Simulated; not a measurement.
**Structure search for Li3Si2N3**

Level of theory: DFT PBE, scalar-relativistic, plane waves, PAW. All cells share a 420 eV cutoff and Γ-centred k meshes spaced at most about 0.3 Å⁻¹ (about 0.25 or finer for metals, 2π included). No spin polarisation.

The zero of energy is the elements' standard structures at the same level (N₂ as a molecule); no fitted shifts are applied.

All energies are static (0 K, no zero-point motion). The comparison covers the computed candidates alone. Kohn–Sham gaps at this level usually fall short of measured ones.

Invented guesses were relaxed alike, and ends that match in structure were merged. ΔE counts from the first row. Coordination counts N atoms around Li and Si (those within 1.25 times the shortest such distance or 1.15 times the sum of covalent radii; a plus sign parts nearer from farther groups; a slash parts the counts of unlike sites).

```tsv
#	reached from	type and space group	atoms	Å³/atom	coordination	ΔE (meV/atom)	gap on mesh (eV)
1	V2O3F3 type (P1)	P1 (No. 1)	8	10.5	Li 2+1/3, Si 3	0	1.93
2	a relaxed cell, shaken at random and relaxed again	Cc (No. 9)	16	11.4	Li 3/3+1, Si 3	69	1.25
3	a cell proposed by chemical analogy	Cmc2_1 (No. 36)	16	11.8	Li 3, Si 3	77	1.32
4	Zr2Se3S3 type (Pm)	Pm (No. 6)	8	11.1	Li 2/2+1/3+1, Si 3/5	114	0.00
```

The lowest: Space group P1 (No. 1), triclinic, a = 4.602 Å, b = 4.698 Å, c = 4.732 Å, α = 63.6°, β = 69.2°, γ = 70.3°. Li on its first site is surrounded by 2 N at 1.99–2.01 Å, 1 N at 2.15 Å and 4 Li at 2.56–2.67 Å; Li on its second site is surrounded by 2 N at 2.06–2.14 Å, 1 Li at 2.32 Å, 1 N at 2.34 Å, 3 Si at 2.52–2.64 Å, 2 Li at 2.58–2.64 Å and 1 N at 2.61 Å; Li on its third site is surrounded by 3 N at 2.06–2.21 Å, 1 Li at 2.32 Å and 1 Si at 2.49 Å; around Si on its first site lie 3 N at 1.74–1.75 Å, 4 Li at 2.49–2.78 Å and 1 Si at 2.53 Å; N on its first site has 2 Si at 1.74–1.75 Å, 2 Li at 1.99–2.06 Å and 1 Li at 2.34 Å; 3 more sites not described. Its energy over the elements is −0.716 eV/atom. A negative formation energy is needed for stability but isn't enough: competing phases decide. An observed structure of this formula, if there is one, may be missing.

```
Li Si N
1.0
     4.60243    0.00000    0.00000
     1.58081    4.42408    0.00000
     1.67894    1.63285    4.11139
Li Si N
3 2 3
Direct
  0.90073 0.40813 0.39557
  0.28364 0.65596 0.46149
  0.83796 0.81255 0.82921
  0.26677 0.08517 0.86933
  0.52442 0.30863 0.09574
  0.90180 0.35289 0.83697
  0.54591 0.19430 0.49624
  0.23876 0.68237 0.01545
```

The second: Space group Cc (No. 9), monoclinic, a = 8.606 Å, b = 5.201 Å, c = 8.240 Å, β = 99.0°. Around Li on its first site lie 3 N at 2.10–2.25 Å, 1 Li at 2.44 Å, 1 N at 2.50 Å and 3 Si at 2.60–2.68 Å; Li on its second site has 2 N at 2.00–2.05 Å and 1 N at 2.17 Å; Si on its first site has 3 N at 1.73–1.79 Å, 1 Si at 2.40 Å and 2 Li at 2.60–2.63 Å; around N on its first site lie 2 Si at 1.71–1.73 Å, 1 Li at 2.05 Å and 1 Li at 2.18 Å; 4 more sites not described. Counting N atoms around Li and Si, the first has Li 2+1/3, Si 3 and the second has Li 3/3+1, Si 3. The first and the second both hold Si–Si pairs. Cells relaxed within their symmetry can be saddle points.

```yaml
crystal:
  lattice:
    - [4.30297, -2.60049, 0.00000]
    - [4.30297, 2.60049, 0.00000]
    - [-1.28358, 0.00000, 8.13978]
  atoms:
    - { symbol: Li, position: [0.72218, 0.92668, 0.19668] }
    - { symbol: Li, position: [0.30047, 0.71966, 0.03802] }
    - { symbol: Li, position: [0.96305, 0.25647, 0.24311] }
    - { symbol: Li, position: [0.92668, 0.72218, 0.69668] }
    - { symbol: Li, position: [0.71966, 0.30047, 0.53802] }
    - { symbol: Li, position: [0.25647, 0.96305, 0.74311] }
    - { symbol: Si, position: [0.88148, 0.43034, 0.92032] }
    - { symbol: Si, position: [0.59021, 0.16038, 0.90538] }
    - { symbol: Si, position: [0.43034, 0.88148, 0.42032] }
    - { symbol: Si, position: [0.16038, 0.59021, 0.40538] }
    - { symbol: N, position: [0.21724, 0.41294, 0.87906] }
    - { symbol: N, position: [0.61704, 0.81282, 0.93031] }
    - { symbol: N, position: [0.81386, 0.17701, 0.76734] }
    - { symbol: N, position: [0.81282, 0.61704, 0.43031] }
    - { symbol: N, position: [0.41294, 0.21724, 0.37906] }
    - { symbol: N, position: [0.17701, 0.81386, 0.26734] }
```

Some structure types and database cells were kept out of the candidates from the start, so a known form may be missing.
